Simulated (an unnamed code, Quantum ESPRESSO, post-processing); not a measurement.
# H-CC-Cl chair, 1 layer: capacitance across a vacuum gap, part 3 of 5

Aim: potential against charge for H-CC-Cl chair, 1 layer facing a metal electrode, and the capacitance that follows.

Quantum ESPRESSO 7.5; plane-wave DFT, PBE, GBRV ultrasoft pseudopotentials; geometry by the unnamed code with PAW datasets.

So far: Set-up; Geometry from the unnamed code; Self-consistent run: charge -0.0163 e a cell; SCF with pw.x: charge -0.0082 e a cell.

### Step 5. Ground state

q2.in

```
&control
  prefix = 'q2'
  outdir = './out'
  pseudo_dir = './pseudo'
  calculation = 'scf'
  tprnfor = .true.
/
&system
  ibrav = 0
  nat = 4
  ntyp = 3
  ecutwfc = 40
  ecutrho = 200
  occupations = 'smearing'
  smearing = 'fd'
  degauss = 0.004
  assume_isolated = 'esm'
  esm_bc = 'bc3'
  tot_charge = 0.0
/
&electrons
  conv_thr = 1e-08
  mixing_beta = 0.4
  electron_maxstep = 120
  mixing_mode = 'local-TF'
  startingpot = 'file'
/
ATOMIC_SPECIES
  Cl  35.4500  cl_pbe_v1.4.uspp.F.UPF
  C   12.0110  c_pbe_v1.2.uspp.F.UPF
  H   1.0080  h_pbe_v1.4.uspp.F.UPF
CELL_PARAMETERS angstrom
  2.75985642780954 -0.00000000000000 -0.00000000000000
  -1.37992821390477 2.39010577728084 0.00000000000000
  -0.00000000000000 0.00000000000000 19.35666666670000
ATOMIC_POSITIONS crystal
  Cl  0.666666666667 0.333333333333 0.068748458951
  C   0.666666666667 0.333333333333 0.159845265701
  C   0.333333333333 0.666666666667 0.184119330487
  H   0.333333333333 0.666666666667 0.241222266036
K_POINTS automatic
  36 36 1 0 0 0
```

Launch:

```sh
cp -r out/q1.save out/q2.save
OMP_NUM_THREADS=1 mpirun -n 4 pw.x -nk 4 -in q2.in > q2.out
```

The log of the run:

```text
[banner, memory and clock lines left out]
Program PWSCF v.7.5 starts
[...]
Message from routine setup:
[...]
number of electrons       =        16.00
     number of Kohn-Sham states=           12
     kinetic-energy cutoff     =      40.0000  Ry
     charge density cutoff     =     200.0000  Ry
[...]
number of k points=   127  Fermi-Dirac smearing, width (Ry)=  0.0040
[...]
Dense  grid:    41139 G-vectors     FFT dimensions: (  24,  24, 180)
[...]
The initial density is read from file :
[...]
negative rho (up, down):  1.409E-02 0.000E+00
     Starting wfcs are   13 randomized atomic wfcs
[...]
negative rho (up, down):  1.413E-02 0.000E+00
[...]
estimated scf accuracy    <       0.00229700 Ry
[...]
negative rho (up, down):  1.426E-02 0.000E+00
[...]
estimated scf accuracy    <       0.00153694 Ry
[...]
negative rho (up, down):  1.409E-02 0.000E+00
[...]
estimated scf accuracy    <       0.00020810 Ry
[...]
negative rho (up, down):  1.400E-02 0.000E+00
[...]
estimated scf accuracy    <       0.00013140 Ry
[...]
negative rho (up, down):  1.400E-02 0.000E+00
[...]
estimated scf accuracy    <       0.00005175 Ry
[...]
negative rho (up, down):  1.406E-02 0.000E+00
[...]
estimated scf accuracy    <       0.00004692 Ry
[...]
negative rho (up, down):  1.414E-02 0.000E+00
[...]
estimated scf accuracy    <       0.00001232 Ry
[...]
negative rho (up, down):  1.408E-02 0.000E+00
[...]
estimated scf accuracy    <       0.00006562 Ry
[...]
negative rho (up, down):  1.408E-02 0.000E+00
[...]
estimated scf accuracy    <       0.00003000 Ry
[...]
negative rho (up, down):  1.411E-02 0.000E+00
[...]
estimated scf accuracy    <       0.00000812 Ry
[...]
negative rho (up, down):  1.412E-02 0.000E+00
[...]
estimated scf accuracy    <       0.00000206 Ry
[...]
negative rho (up, down):  1.412E-02 0.000E+00
[...]
estimated scf accuracy    <       0.00000170 Ry
[...]
negative rho (up, down):  1.413E-02 0.000E+00
[...]
estimated scf accuracy    <       0.00000034 Ry
[...]
negative rho (up, down):  1.414E-02 0.000E+00
[...]
estimated scf accuracy    <       0.00000013 Ry
[...]
negative rho (up, down):  1.414E-02 0.000E+00
[...]
estimated scf accuracy    <       0.00000002 Ry
[...]
negative rho (up, down):  1.414E-02 0.000E+00
[...]
estimated scf accuracy    <       0.00000002 Ry
[...]
negative rho (up, down):  1.414E-02 0.000E+00
[...]
estimated scf accuracy    <       0.00000001 Ry
[...]
negative rho (up, down):  1.414E-02 0.000E+00
[...]
the Fermi energy is    -1.1803 ev
!    total energy              =     -57.30913992 Ry
     estimated scf accuracy    <          6.2E-09 Ry
     smearing contrib. (-TS)   =      -0.00000731 Ry
     internal energy E=F+TS    =     -57.30913261 Ry
[...]
one-electron contribution =   -3322.91861218 Ry
     hartree contribution      =    1664.15039513 Ry
     xc contribution           =     -17.33064864 Ry
     ewald contribution        =    1618.78973308 Ry
     convergence has been achieved in  18 iterations
     negative rho (up, down):  1.414E-02 0.000E+00
[...]
Total force =     0.007545     Total SCF correction =     0.000315
[...]
```

Read from the output:

| Property | Result |
| --- | --- |
| Fermi energy | -1.180 eV |
| vacuum line at the lower end of the cell, over the Fermi level | 3.240 eV |
| slope of the potential above | 2.08e-4 eV/Å |
| vacuum line at the upper end of the cell, over the Fermi level | 1.180 eV |

The run needed 18 iterations to bring the estimated error under 1e-08 Ry.

### Step 6. SCF with pw.x: charge 0.0082 e

q3.in is the input of step 5 with these lines changed:

```diff
@@ -1,3 +1,3 @@
 &control
-  prefix = 'q2'
+  prefix = 'q3'
   outdir = './out'
@@ -18,3 +18,3 @@
   esm_bc = 'bc3'
-  tot_charge = 0.0
+  tot_charge = 0.0082
 /
```

Launch:

```sh
cp -r out/q2.save out/q3.save
OMP_NUM_THREADS=1 mpirun -n 4 pw.x -nk 4 -in q3.in > q3.out
```

The log of the run:

```text
[banner, memory and clock lines left out]
Program PWSCF v.7.5 starts
[...]
Message from routine setup:
[...]
number of electrons       =        15.99
     number of Kohn-Sham states=           12
     kinetic-energy cutoff     =      40.0000  Ry
     charge density cutoff     =     200.0000  Ry
[...]
number of k points=   127  Fermi-Dirac smearing, width (Ry)=  0.0040
[...]
Dense  grid:    41139 G-vectors     FFT dimensions: (  24,  24, 180)
[...]
The initial density is read from file :
[...]
negative rho (up, down):  1.414E-02 0.000E+00
     Starting wfcs are   13 randomized atomic wfcs
[...]
negative rho (up, down):  1.417E-02 0.000E+00
[...]
estimated scf accuracy    <       0.00139919 Ry
[...]
negative rho (up, down):  1.431E-02 0.000E+00
[...]
estimated scf accuracy    <       0.00092375 Ry
[...]
negative rho (up, down):  1.422E-02 0.000E+00
[...]
estimated scf accuracy    <       0.00012745 Ry
[...]
negative rho (up, down):  1.408E-02 0.000E+00
[...]
estimated scf accuracy    <       0.00006961 Ry
[...]
negative rho (up, down):  1.405E-02 0.000E+00
[...]
estimated scf accuracy    <       0.00001187 Ry
[...]
negative rho (up, down):  1.406E-02 0.000E+00
[...]
estimated scf accuracy    <       0.00001166 Ry
[...]
negative rho (up, down):  1.406E-02 0.000E+00
[...]
estimated scf accuracy    <       0.00000832 Ry
[...]
negative rho (up, down):  1.406E-02 0.000E+00
[...]
estimated scf accuracy    <       0.00000147 Ry
[...]
negative rho (up, down):  1.407E-02 0.000E+00
[...]
estimated scf accuracy    <       0.00000113 Ry
[...]
negative rho (up, down):  1.411E-02 0.000E+00
[...]
estimated scf accuracy    <       0.00000030 Ry
[...]
negative rho (up, down):  1.411E-02 0.000E+00
[...]
estimated scf accuracy    <       0.00000017 Ry
[...]
negative rho (up, down):  1.414E-02 0.000E+00
[...]
estimated scf accuracy    <       0.00000014 Ry
[...]
negative rho (up, down):  1.415E-02 0.000E+00
[...]
estimated scf accuracy    <       0.00000003 Ry
[...]
negative rho (up, down):  1.415E-02 0.000E+00
[...]
estimated scf accuracy    <       0.00000002 Ry
[...]
negative rho (up, down):  1.416E-02 0.000E+00
[...]
the Fermi energy is    -2.5139 ev
!    total energy              =     -57.30797707 Ry
     estimated scf accuracy    <          9.7E-09 Ry
     smearing contrib. (-TS)   =      -0.00010476 Ry
     internal energy E=F+TS    =     -57.30787232 Ry
[...]
one-electron contribution =   -3321.65427728 Ry
     hartree contribution      =    1662.88226273 Ry
     xc contribution           =     -17.32559086 Ry
     ewald contribution        =    1618.78973308 Ry
     convergence has been achieved in  15 iterations
     negative rho (up, down):  1.416E-02 0.000E+00
[...]
Total force =     0.006939     Total SCF correction =     0.000352
[...]
```

Read from the output:

```
Fermi energy                                                   : -2.514 eV
vacuum line at the lower end of the cell, over the Fermi level : 3.476 eV
slope of the potential above                                   : 0.2254 eV/Å
vacuum line at the upper end of the cell, over the Fermi level : 2.514 eV
```

The electrode's potential over the Fermi level goes from 1.180 to 2.514 eV, the far face's from 3.240 to 3.476 eV. The neutral sheet has a gap, in which the smearing places the Fermi level.

### Step 7. Ground state: charge 0.0163 e

q4.in is the input of step 6 with these lines changed:

```diff
@@ -1,3 +1,3 @@
 &control
-  prefix = 'q3'
+  prefix = 'q4'
   outdir = './out'
@@ -18,3 +18,3 @@
   esm_bc = 'bc3'
-  tot_charge = 0.0082
+  tot_charge = 0.0163
 /
```

Launch:

```sh
cp -r out/q3.save out/q4.save
OMP_NUM_THREADS=1 mpirun -n 4 pw.x -nk 4 -in q4.in > q4.out
```

The log of the run:

```text
[banner, memory and clock lines left out]
Program PWSCF v.7.5 starts
[...]
Message from routine setup:
[...]
number of electrons       =        15.98
     number of Kohn-Sham states=           12
     kinetic-energy cutoff     =      40.0000  Ry
     charge density cutoff     =     200.0000  Ry
[...]
number of k points=   127  Fermi-Dirac smearing, width (Ry)=  0.0040
[...]
Dense  grid:    41139 G-vectors     FFT dimensions: (  24,  24, 180)
[...]
The initial density is read from file :
[...]
negative rho (up, down):  1.415E-02 0.000E+00
     Starting wfcs are   13 randomized atomic wfcs
[...]
negative rho (up, down):  1.418E-02 0.000E+00
[...]
estimated scf accuracy    <       0.00131629 Ry
[...]
negative rho (up, down):  1.432E-02 0.000E+00
[...]
estimated scf accuracy    <       0.00087168 Ry
[...]
negative rho (up, down):  1.426E-02 0.000E+00
[...]
estimated scf accuracy    <       0.00012805 Ry
[...]
negative rho (up, down):  1.410E-02 0.000E+00
[...]
estimated scf accuracy    <       0.00006503 Ry
[...]
negative rho (up, down):  1.406E-02 0.000E+00
[...]
estimated scf accuracy    <       0.00001135 Ry
[...]
negative rho (up, down):  1.407E-02 0.000E+00
[...]
estimated scf accuracy    <       0.00000906 Ry
[...]
negative rho (up, down):  1.407E-02 0.000E+00
[...]
estimated scf accuracy    <       0.00000653 Ry
[...]
negative rho (up, down):  1.407E-02 0.000E+00
[...]
estimated scf accuracy    <       0.00000124 Ry
[...]
negative rho (up, down):  1.409E-02 0.000E+00
[...]
estimated scf accuracy    <       0.00000084 Ry
[...]
negative rho (up, down):  1.412E-02 0.000E+00
[...]
estimated scf accuracy    <       0.00000024 Ry
[...]
negative rho (up, down):  1.412E-02 0.000E+00
[...]
estimated scf accuracy    <       0.00000014 Ry
[...]
negative rho (up, down):  1.415E-02 0.000E+00
[...]
estimated scf accuracy    <       0.00000012 Ry
[...]
negative rho (up, down):  1.416E-02 0.000E+00
[...]
estimated scf accuracy    <       0.00000003 Ry
[...]
negative rho (up, down):  1.416E-02 0.000E+00
[...]
estimated scf accuracy    <       0.00000002 Ry
[...]
negative rho (up, down):  1.416E-02 0.000E+00
[...]
the Fermi energy is    -3.6659 ev
!    total energy              =     -57.30613327 Ry
     estimated scf accuracy    <          7.6E-09 Ry
     smearing contrib. (-TS)   =      -0.00016342 Ry
     internal energy E=F+TS    =     -57.30596985 Ry
[...]
one-electron contribution =   -3320.38803680 Ry
     hartree contribution      =    1661.61274341 Ry
     xc contribution           =     -17.32040954 Ry
     ewald contribution        =    1618.78973308 Ry
     convergence has been achieved in  15 iterations
     negative rho (up, down):  1.416E-02 0.000E+00
[...]
Total force =     0.007394     Total SCF correction =     0.000292
[...]
```

This step gave:

```
Fermi energy                                                   : -3.666 eV
vacuum line at the lower end of the cell, over the Fermi level : 3.529 eV
slope of the potential above                                   : 0.4479 eV/Å
vacuum line at the upper end of the cell, over the Fermi level : 3.666 eV
```

The electrode's potential over the Fermi level goes from 2.514 to 3.666 eV, the far face's from 3.476 to 3.529 eV.

### Step 8. Ground state: charge 0.0327 e

q5.in is the input of step 7 with these lines changed:

```diff
@@ -1,3 +1,3 @@
 &control
-  prefix = 'q4'
+  prefix = 'q5'
   outdir = './out'
@@ -18,3 +18,3 @@
   esm_bc = 'bc3'
-  tot_charge = 0.0163
+  tot_charge = 0.0327
 /
```

Launch:

```sh
cp -r out/q4.save out/q5.save
OMP_NUM_THREADS=1 mpirun -n 4 pw.x -nk 4 -in q5.in > q5.out
```

The log of the run:

```text
[banner, memory and clock lines left out]
Program PWSCF v.7.5 starts
[...]
Message from routine setup:
[...]
number of electrons       =        15.97
     number of Kohn-Sham states=           12
     kinetic-energy cutoff     =      40.0000  Ry
     charge density cutoff     =     200.0000  Ry
[...]
number of k points=   127  Fermi-Dirac smearing, width (Ry)=  0.0040
[...]
Dense  grid:    41139 G-vectors     FFT dimensions: (  24,  24, 180)
[...]
The initial density is read from file :
[...]
negative rho (up, down):  1.415E-02 0.000E+00
     Starting wfcs are   13 randomized atomic wfcs
[...]
negative rho (up, down):  1.422E-02 0.000E+00
[...]
estimated scf accuracy    <       0.00487879 Ry
[...]
negative rho (up, down):  1.473E-02 0.000E+00
[...]
estimated scf accuracy    <       0.00340302 Ry
[...]
negative rho (up, down):  1.440E-02 0.000E+00
[...]
estimated scf accuracy    <       0.00036119 Ry
[...]
negative rho (up, down):  1.417E-02 0.000E+00
[...]
estimated scf accuracy    <       0.00014578 Ry
[...]
negative rho (up, down):  1.409E-02 0.000E+00
[...]
estimated scf accuracy    <       0.00003626 Ry
[...]
negative rho (up, down):  1.406E-02 0.000E+00
[...]
estimated scf accuracy    <       0.00004278 Ry
[...]
negative rho (up, down):  1.406E-02 0.000E+00
[...]
estimated scf accuracy    <       0.00000801 Ry
[...]
negative rho (up, down):  1.405E-02 0.000E+00
[...]
estimated scf accuracy    <       0.00002124 Ry
[...]
negative rho (up, down):  1.410E-02 0.000E+00
[...]
estimated scf accuracy    <       0.00001312 Ry
[...]
negative rho (up, down):  1.411E-02 0.000E+00
[...]
estimated scf accuracy    <       0.00000148 Ry
[...]
negative rho (up, down):  1.411E-02 0.000E+00
[...]
estimated scf accuracy    <       0.00000033 Ry
[...]
negative rho (up, down):  1.414E-02 0.000E+00
[...]
estimated scf accuracy    <       0.00000030 Ry
[...]
negative rho (up, down):  1.416E-02 0.000E+00
[...]
estimated scf accuracy    <       0.00000019 Ry
[...]
negative rho (up, down):  1.417E-02 0.000E+00
[...]
estimated scf accuracy    <       0.00000002 Ry
[...]
negative rho (up, down):  1.417E-02 0.000E+00
[...]
estimated scf accuracy    <       0.00000004 Ry
[...]
negative rho (up, down):  1.417E-02 0.000E+00
[...]
estimated scf accuracy    <       0.00000001 Ry
[...]
negative rho (up, down):  1.417E-02 0.000E+00
[...]
estimated scf accuracy    <       0.00000001 Ry
[...]
negative rho (up, down):  1.417E-02 0.000E+00
[...]
the Fermi energy is    -5.9890 ev
!    total energy              =     -57.30031214 Ry
     estimated scf accuracy    <          6.5E-09 Ry
     smearing contrib. (-TS)   =      -0.00023731 Ry
     internal energy E=F+TS    =     -57.30007483 Ry
[...]
one-electron contribution =   -3317.79361392 Ry
     hartree contribution      =    1659.01336609 Ry
     xc contribution           =     -17.30956008 Ry
     ewald contribution        =    1618.78973308 Ry
     convergence has been achieved in  18 iterations
     negative rho (up, down):  1.417E-02 0.000E+00
[...]
Total force =     0.010485     Total SCF correction =     0.000188
[...]
```

Numbers from this step:

* Fermi energy: -5.989 eV
* vacuum line at the lower end of the cell, over the Fermi level: 3.598 eV
* slope of the potential above: 0.8984 eV/Å
* vacuum line at the upper end of the cell, over the Fermi level: 5.989 eV

The electrode's potential over the Fermi level goes from 3.666 to 5.989 eV, the far face's from 3.529 to 3.598 eV.

Gauss's law asks for a slope of 180.95 q/A = 0.897 eV/Å in the gap; the run gives 0.898.

Each curve counts from the Fermi level of its own run.

The runs together. Table of potential energy by z:

| z (Å) | potential at 0 e (eV) | potential at 0.0082 e (eV) | potential at 0.0163 e (eV) | potential at 0.0327 e (eV) |
| --- | --- | --- | --- | --- |
| -9 | 3.24 | 3.48 | 3.53 | 3.60 |
| -8 | 3.24 | 3.48 | 3.53 | 3.60 |
| -7 | 3.24 | 3.48 | 3.53 | 3.60 |
| -6 | 3.24 | 3.48 | 3.53 | 3.60 |
| -5 | 3.24 | 3.48 | 3.53 | 3.60 |
| -4 | 3.24 | 3.48 | 3.53 | 3.60 |
| -3 | 3.24 | 3.48 | 3.53 | 3.60 |
| -2 | 3.24 | 3.48 | 3.53 | 3.60 |
| -1 | 3.23 | 3.46 | 3.52 | 3.58 |
| 0 | 2.75 | 2.99 | 3.04 | 3.11 |
| 1 | -13.7 | -13.5 | -13.5 | -13.4 |
| 2 | -4.09 | -3.86 | -3.81 | -3.75 |
| 3 | -15.6 | -15.3 | -15.2 | -15.1 |
| 4 | -6.36 | -6.07 | -5.97 | -5.78 |
| 5 | -0.625 | -0.271 | -0.0992 | 0.226 |
| 6 | 1.10 | 1.62 | 1.96 | 2.64 |
| 7 | 1.17 | 1.91 | 2.47 | 3.58 |
| 8 | 1.18 | 2.14 | 2.91 | 4.48 |
| 9 | 1.18 | 2.36 | 3.36 | 5.38 |

### Step 9. Potential against charge, and the capacitance

Electrode's potential less the Fermi level against charge of the slab:

| charge of the slab (1e13 e/cm²) | electrode's potential less the Fermi level (eV) |
| --- | --- |
| 0.00 | 1.18 |
| 1.24 | 2.51 |
| 2.47 | 3.67 |
| 4.96 | 5.99 |

Slopes between neighbouring charges; a slope that includes zero charge spans the gap. Table of differential capacitance by charge of the slab:

| charge of the slab (1e13 e/cm²) | differential capacitance (μF/cm²) |
| --- | --- |
| 0.62 | 1.49 |
| 1.86 | 1.71 |
| 3.71 | 1.71 |

(Part 3 of 5 ends here.)

[Logs are printed without paths, hosts, clocks, repeated set-up lines and the standing remarks that a program may print on its own settings, such as how far it seeks lower states.]

[Hosts, paths, dates, database ids (printed as entryN), source tags and the programs' standing remarks are cut or masked in the printed files.]

[Maps of the electrostatic potential energy from the unnamed code leave out the sawtooth potential of an applied field or a dipole correction, so their vacuum need not be flat; planar profiles and work functions include it.]
